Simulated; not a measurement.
Crystal: NbW.

```
Nb W
1.0
     0.00000    2.67934    2.67934
     2.67934    0.00000    2.67934
     2.67934    2.67934    0.00000
Nb W
1 1
Cartesian
  0.0000 0.0000 0.0000
  2.6793 2.6793 2.6793
```

The cell was built by a generator and needn't be a form met in nature.

* Program: an electronic-structure code
* Task: relaxation of cell and atoms
* Functional: PBEsol
* Potentials or basis: built-in PAW
* Cutoff: 420 eV (not typed: the program's choice for these potentials)
* k mesh: 9 × 9 × 9
* Occupations: fermi-dirac, width 0.05 eV
* Spin: no spin polarisation

At the start: volume 19.23 Å³/atom.

Question: How do energy, volume and symmetry change on relaxing?

Answer: It ends after 4 steps and the volume is 18.57 Å³/atom (-3.5 %); space group Fm-3m (No. 225, to 0.05 Å).

The path:
```
step  energy change (eV)  largest force (eV/Å)  volume (Å³)
   1              0.0000                0.0000        38.47
   2             -0.0259                0.0000        37.26
   3             -0.0261                0.0000        37.13
   4             -0.0259                0.0000        37.13
```

Final structure:
```
Nb W
1.0
     0.00000    2.64794    2.64794
     2.64794    0.00000    2.64794
     2.64794    2.64794    0.00000
Nb W
1 1
Direct
  0.00000 0.00000 0.00000
  0.50000 0.50000 0.50000
```

Caveat: the plane-wave basis is chosen anew once the cell has moved, so the energies of steps on either side of that aren't comparable; the PAW data sets come from PBE, with cores solved anew for the run's functional, which leaves a small shift of forces and pressure.

Cost: the PBEsol cell relaxation behind this (2 atoms in its input) took 4.2 s of wall time on 2 threads of Arm Neoverse V2, with a peak memory of 0.33 GiB. Launch command: `dft run input.yaml --threads 2 --pin off --max-ram 5632MiB --backend cpu --events-out ev --progress --plain --runs-dir out`. The host was shared with other jobs. The program was a development build.
